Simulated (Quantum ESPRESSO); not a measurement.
Runs of Quantum ESPRESSO 7.5 on CoO. Symmetry: P6_3mc, No. 186, hexagonal system. The conventional cell has a = 3.311 Å, b = 3.311 Å, c = 5.423 Å, α = 90.00°, β = 90.00°, γ = 120.00°. Around Co (site symmetry 3m) lie 4 O at 2.03 Å. Around O (site symmetry 3m) lie 4 Co at 2.03 Å. Measurements of this composition are mostly on another form, of space group No. 225.

```csv
spin,fixed moment (μB),moments locked,magnetic state asked for,gap on the mesh (eV),pressure (GPa),moment (μB),largest force (eV/Å)
"collinear, ferromagnetic start",-,none,fm,(a),(c),6.00,(b)
"collinear, zero start",0.0,total,nm_spin,-,-34.1,0.00,0.05
"collinear, antiferromagnetic start",-,none,afm,1.11,-15.7,0.00,0.14
"collinear, ferrimagnetic start",-,none,ferri,1.11,-15.8,0.00,0.15
off,-,none,nm,none,-34.1,-,0.05
```

Alike in all rows: task single point; level LDA+U; potentials or basis PseudoDojo 0.4.1 SR LDA stringent; Co d U = 4 eV; cell as given; k mesh 5 × 5 × 3; cutoff (eV) 1415; smearing gaussian 0.05 eV; the mesh is coarse, so values aren't converged.

Estimate the missing entries.

(a) 0.62; (b) 0.10; (c) -14.8.

Caveats: all runs use coarse meshes; the pressure on the cell as given is tens of GPa (some runs); an odd mesh through Γ misses points on the zone boundary, where band edges often lie (some runs); the total moment is fixed, so each spin has its own Fermi level (some runs); U without spin polarisation on a metal has little footing (some runs).

A gap of «none» marks a metal or a gap under the smearing width.

Cost: 5 timed runs behind this (LDA+U single point; inputs of 4 atoms) took 18 to 68 s of wall time each (median 42 s), on 2 MPI ranks of Arm Neoverse V2. Launch command of the longest: `OMP_NUM_THREADS=1 mpirun -n 2 pw.x -nk 2 -in pw.in > pw.out`. The hosts were shared with other jobs.
